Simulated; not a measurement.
A strain series on CdTe (wurtzite): uniaxial along x, other directions held

CdTe (wurtzite), relaxed with r2SCAN, then strained (uniaxial along x, other directions held; changes of length per length, axes as in the cell below) with the atoms relaxed again within the symmetry that is left. The symmetry is P6_3mc (No. 186, hexagonal); a = 4.634 Å, c = 7.596 Å in the conventional setting, 35.32 Å³ an atom. Around Cd lie 4 Te at 2.84 Å; around Te lie 4 Cd at 2.84 Å. All values are calculated for a non-magnetic cell, which may be hypothetical.

```xyz
4
Lattice="4.6341 0.0000 0.0000 -2.3171 4.0133 0.0000 0.0000 0.0000 7.5963" Properties=species:S:1:pos:R:3 pbc="T T T"
Cd    0.0000    2.6755    0.0020
Cd    2.3171    1.3378    3.8002
Te    0.0000    2.6755    2.8466
Te    2.3171    1.3378    6.6448
```

Gaps are the least over each mesh (PBE 6×6×4, r2SCAN 6×6×4 when unstrained) and the special points, which keep their unstrained names; stress is the change from the unstrained cell, compression positive.

```tsv
strain (%)	gap, PBE (eV)	gap, r2SCAN (eV)	edges, r2SCAN	stress along the strain, r2SCAN (GPa)	energy rise, r2SCAN (meV/atom)
-5.74	0.641	1.151	Γ	+3.76	22.6
0.0	0.696	1.208	Γ	0.00	0.0
+0.5	0.677	1.187	Γ	-0.29	0.2
```

Q: Estimate the row for a strain of -1.76 %.

A:
```tsv
strain (%)	gap, PBE (eV)	gap, r2SCAN (eV)	edges, r2SCAN	stress along the strain, r2SCAN (GPa)	energy rise, r2SCAN (meV/atom)
-1.76	0.695	1.207	Γ	+1.08	1.9
```

Between zero and the nearest strains the slope of the r2SCAN gap against strain is 0.000 eV per percent for negative and -0.041 for positive strain.

No spin-orbit coupling is included; it can move band edges with weight on the heavy atoms by tenths of an eV.

Wall-clock times with 4 atoms in the input: PBE single point (4 runs), 5.1 to 15 s each; r2SCAN single point (4 runs), 9.3 to 24 s each. They ran on 2 to 4 threads of Arm Neoverse N1 (where recorded). Launch command of the longest: `dft run input.yaml --threads 2 --pin off --max-ram 2211MiB --backend cpu --events-out ev --progress --plain --runs-dir out`. The times give a sense of scale, and aren't a controlled comparison. Some hosts were shared, so the times are rough. The program was a development build.
